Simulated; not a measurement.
## Zr, A15: geometry optimisation

The calculation used DFT, PBE, plane waves (420 eV) with PAW, scalar-relativistic.

k-point mesh 5×5×5, Fermi-Dirac smearing 0.1 eV, no spin polarisation. Cell and atoms relax.

Starting structure:

```cif
data_structure
_symmetry_space_group_name_H-M 'P 1'
_symmetry_Int_Tables_number 1
_cell_length_a 5.7108
_cell_length_b 5.7108
_cell_length_c 5.7108
_cell_angle_alpha 90.000
_cell_angle_beta 90.000
_cell_angle_gamma 90.000
_cell_volume 186.25
loop_
_atom_site_label
_atom_site_type_symbol
_atom_site_fract_x
_atom_site_fract_y
_atom_site_fract_z
_atom_site_occupancy
Zr1 Zr 0.00000 0.00000 0.00000 1
Zr2 Zr 0.50000 0.50000 0.50000 1
Zr3 Zr 0.25000 0.00000 0.50000 1
Zr4 Zr 0.75000 0.00000 0.50000 1
Zr5 Zr 0.50000 0.25000 0.00000 1
Zr6 Zr 0.50000 0.75000 0.00000 1
Zr7 Zr 0.00000 0.50000 0.25000 1
Zr8 Zr 0.00000 0.50000 0.75000 1
```

Problem. What cell does the relaxation end in?

Solution. Pm-3n with a = 5.695 Å; 23.09 Å³ per atom against 23.28 at the start (-0.8 %).

Problem. How much energy does the relaxation gain?

Solution. 0.4 meV per atom.

Time and hardware: the PBE relaxation behind this (8 atoms in its input) took 25 s of wall time on 2 threads (processor not recorded). The program was a development build.
